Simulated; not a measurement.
Consider a crystal of Nb2HC in space group P3m1 (No. 156), with Nb on 1a and 1b; H on 1b; C on 1a. Recipe of this trial structure of Nb2HC: close-packed anion layers stacked AB, with sites between them filled layer by layer (elements of the layers in order: C H).

The calculation used DFT PBE, scalar-relativistic, plane waves, PAW. Cutoff 420 eV, Γ-centred mesh, Gaussian smearing, no spin polarisation.

Formation energies are uncorrected and refer to the elements' standard structures at the same level (H₂ as a molecule).

**Question.** Which cell and coordinates does it relax to?

**Answer.**

Space group P3m1 (No. 156). a = 3.221 Å, b = 3.221 Å, c = 5.641 Å, α = 90.00°, β = 90.00°, γ = 120.00°
```csv
atom,site,symmetry,x,y,z
Nb,1a,3m.,0.0000,0.0000,0.3778
Nb,1b,3m.,0.3333,0.6667,0.8689
H,1b,3m.,0.3333,0.6667,0.5099
C,1a,3m.,0.0000,0.0000,0.0256
```

Around Nb on its first site lie 1 C at 1.99 Å and 3 H at 2.00 Å; Nb on its second site is surrounded by 1 H at 2.03 Å and 3 C at 2.06 Å; H has 4 Nb at 2.00–2.03 Å; around C lie 4 Nb at 1.99–2.06 Å. Another local minimum with the same sites may exist.

**Question.** And its energy and gap?

**Answer.** The energy over the elements is +0.06 eV/atom and the gap on the 18×18×8 mesh of the 4-atom cell is 0 eV (a metal). The separate elements lie lower, so it is unstable against them.

The last run used Gaussian smearing of 0.10 eV. The reference form of C is held partly by dispersion forces, which this level lacks. With hydrogen, zero-point motion can shift formation energies by some tens of meV/atom. Symmetry constrained the relaxation, so the result can be a saddle point.

Wall-clock times with 4 atoms in the input, where recorded: PBE single point (2 runs), 5.6 to 18 s each; PBE cell relaxation (2 runs), 51 s to 7 min each. They ran on one thread of Intel Xeon at 2.5 GHz (Skylake/Cascade Lake). Launch command: `dft run input.yaml --threads 1 --pin off --max-ram 2560MiB --backend cpu --events-out ev --progress --plain --runs-dir out`. The times give a sense of scale, and aren't a controlled comparison. The hosts were shared with other jobs. The program was a development build.
